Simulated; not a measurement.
**Calculated with an electronic-structure code: LuAs, settings compared**

Input:

```yaml
crystal:
  lattice:
    - [0.0, 2.862438, 2.862438]
    - [2.862438, 0.0, 2.862438]
    - [2.862438, 2.862438, 0.0]
  atoms:
    - { symbol: Lu, position: [0.0, 0.0, 0.0] }
    - { symbol: As, position: [0.5, 0.5, 0.5] }
  symmetry: { tolerance: 0.0003 }
kpoints:
  mp_grid: { grid: [5, 5, 5], shift: [0, 0, 0] }
magnetization:
  spin_polarized: false
scf:
  occupations: { method: fermi_dirac, width: 0.0172 }
hamiltonian:
  pseudopotentials: { kind: paw }
  xc: pbesol
basis:
  ecutwfc: 420
output:
  forces: true
  stress: true
  eigenvalues: true
```

Run with:

```bash
dft run input.yaml --threads 1 --pin off --max-ram 2560MiB --backend cpu --events-out ev --progress --plain --runs-dir out
```

Origin of the cell: a known structure type with other elements, at an estimated volume, so it need not be a known compound.

Output of this run (shortened):

```
Pseudopotentials: kind: paw
Pseudopotential: Lu, paw, valence charge 25, recommended cutoff 420 eV (normal), Lu.paw
Pseudopotential: As, paw, valence charge 15, recommended cutoff 420 eV (normal), As.paw
Functional definition: PBEsol
  exchange = pbesol_x
  correlation = pbesol_c
Crystal: 2 atoms, lattice volume = 46.907 Å³
Basis set: ecut = 420 eV, 941 PW (Γ), exchange–correlation on 60×60×60 points (8 copies of the dense FFT grid, shifted against one another)
Bands: 24, of which v1, the nominal top of the filled ones, is band 20 counted from 1 (19 counted from 0)
Symmetry: 48 space group operations
Space group: Fm-3m (ITA 225), of the structure as read, at distance tolerance 1.1e-3 Å
k-points: 10 of 125
[… 4 lines left out …]
Initial density: superposition of atomic densities (neutral atoms: chi_scale 0, normalization atom), corrected by the library's trained network
Functional: x = pbesol(κ = 0.804, μ = 0.123457), c = pbesol(β = 0.046)
SCF iter   1: F=—  HF=-19427.381013 eV  Δρ=1.36e-3  dr2=6.30e-4
SCF iter   2: F=—  HF=-19427.378448 eV  Δρ=7.06e-4  dr2=8.11e-5  defer=1
SCF iter   3: F=—  HF=-19427.378476 eV  Δρ=3.17e-4  dr2=2.12e-5  defer=1
SCF iter   4: F=—  HF=-19427.378484 eV  Δρ=1.64e-4  dr2=8.27e-6  defer=1
SCF iter   5: F=—  HF=-19427.378483 eV  Δρ=1.61e-5  dr2=1.01e-7  defer=1
SCF iter   6: F=-19427.378483 eV  HF=-19427.378483 eV  Δρ=4.26e-6  dr2=3.72e-9
SCF 1 converged in 6 iterations: F = -19427.378483 eV  dr2 = 3.72e-9
SCF converged after 6 iterations
Free energy (F): -19427.378483 eV
Harris-Foulkes:  -19427.378483 eV  (|F-HF|=7.29e-9)
Internal energy: -19427.377327 eV  (E = F + TS)
E sigma→0 (E₀):  -19427.377905 eV
Entropy (-TS):   -0.001156 eV (-0.578 meV/atom)
Fermi energy:    12.609560 eV
--- Per-component energies (eV) ---
  E_band       = -203.052421
  E_kinetic    = 522.646593
  E_local      = -8302.063379  (includes V_loc(G=0)·N_el)
  E_nonlocal   = -86.921821
  E_hartree    = 3710.073013
  E_xc         = -296.119805
  E_vxc        = -338.035615  (∫ρ·V_xc dr)
  E_paw        = -9048.100258  (= ΣΔE_a)
  E_vpaw       = 581.173911  (= ΣTr[D̂ρ^β])
  E_aug_tail   = 0.000037  (compensation charges beyond the density's cutoff)
  E_ewald      = -5929.050304
  E_core_change = 2.158596  (= ΣΔE_core)
  E_smearing   = -0.001156  (= −TS)
  Σ components = -19427.378483   (vs F -19427.378483, Δ=0.00e0)
--- Forces (eV/Å), atoms counted from 1 ---
  atom   1  Lu    -0.000000     0.000000    -0.000000
  atom   2  As     0.000000    -0.000000     0.000000
  max |Σ_I F_I| component: 0.0 eV/Å
--- Stress (GPa, compression-positive) ---
       -4.423267       0.000000      -0.000000
        0.000000      -4.423267      -0.000000
       -0.000000       0.000000      -4.423267
  P = ⅓ Tr σ = -4.4233 GPa (-44.233 kbar)
```

The same input was run again with these changes:

1. `basis.ecutwfc` 420 → "500 eV"
2. `scf.initial_density.chi_scale` default → 0.3; `basis.ecutrho_ratio` default → 12
3. `scf.algorithm` default → direct_min; `scf.eigensolver.kind` default → davidson; `basis.precision` default → f64
4. `scf.max_iter` default → 1

| run | end | SCF iterations | P (GPa) | max force component (eV/Å) | moment (μB) | ΔE(σ→0) (meV/atom) |
| --- | --- | --- | --- | --- | --- | --- |
| base | converged | 6 | -4.42 | 0.000 | – | 0 |
| 1 | converged | 6 | -4.43 | 0.000 | – | -0.80 |
| 2 | converged | 10 | -4.42 | 0.000 | – | 0.00 |
| 3 | converged | 5 | -4.42 | 0.000 | – | 0.00 |
| 4 | SCF not converged | 1 | – | – | – | – |

Energies are compared only where functional, datasets, charge and starting cell are the same.

Caveats of the base run: no spin-orbit coupling, though heavy elements are present; the k mesh is coarse if the cell is a metal.

Time of the base run: 1.9 s on 1 thread of Arm Neoverse N1, on a shared host, peak memory 0.3 GiB, from the program's own first density.
